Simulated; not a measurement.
The system is MoP.

```xyz
2
Lattice="1.5933 -2.3627 0.0000 1.5933 2.3627 0.0000 0.0000 0.0000 4.5504" Properties=species:S:1:pos:R:3 pbc="T T T"
Mo    1.5933    0.0000    2.2752
P     0.0000    0.0000    0.0000
```

The cell was built by a generator and needn't be a form met in nature.

| Property | Result |
| --- | --- |
| Program | unnamed code |
| Task | relaxation of cell and atoms |
| Functional | HSEsol |
| Potentials or basis | built-in PAW |
| Cutoff | 420 eV (not typed: the program's choice for these potentials) |
| k mesh | 5 × 5 × 3 |
| Occupations | fermi-dirac, width 0.05 eV |
| Spin | no spin polarisation |

At the start: volume 17.13 Å³/atom.

Task: Where does the relaxation end?

Result: It ends after 10 steps and the volume is 13.90 Å³/atom (-18.8 %); space group Cmmm (No. 65, to 0.05 Å).

Step by step:
```csv
step,energy change (eV),largest force (eV/Å),volume (Å³)
1,0.0000,0.0000,34.26
2,-0.6621,0.0000,31.01
3,-1.0650,0.0000,28.84
4,-1.2183,0.0000,27.10
5,-1.3180,0.0000,26.63
6,-1.3516,0.0000,27.35
7,-1.3571,0.0000,27.73
8,-1.3579,0.0000,27.80
9,-1.3579,0.0000,27.81
10,-1.3572,0.0000,27.81
```

Final structure:
```xyz
2
Lattice="1.5612 -2.4329 0.0000 1.5612 2.4329 0.0000 0.0000 0.0000 3.6604" Properties=species:S:1:pos:R:3 pbc="T T T"
Mo    1.5612    0.0000    1.8302
P     0.0000    0.0000    0.0000
```

Caveat: the k mesh is coarse (spacing up to 0.48 Å⁻¹), so the values aren't converged, least of all with exact exchange; the volume moved by over 15 %; the plane-wave basis is chosen anew once the cell has moved, so the energies of steps on either side of that aren't comparable; the PAW data sets come from PBE, with cores solved anew for the run's functional, which leaves a small shift of forces and pressure.

Run time: the HSEsol cell relaxation behind this (2 atoms in its input) needed 72 s of wall time on one NVIDIA H100 GPU, with 2 threads of AMD EPYC 7R13 (Zen 3). The host was shared, and the program was a development build.
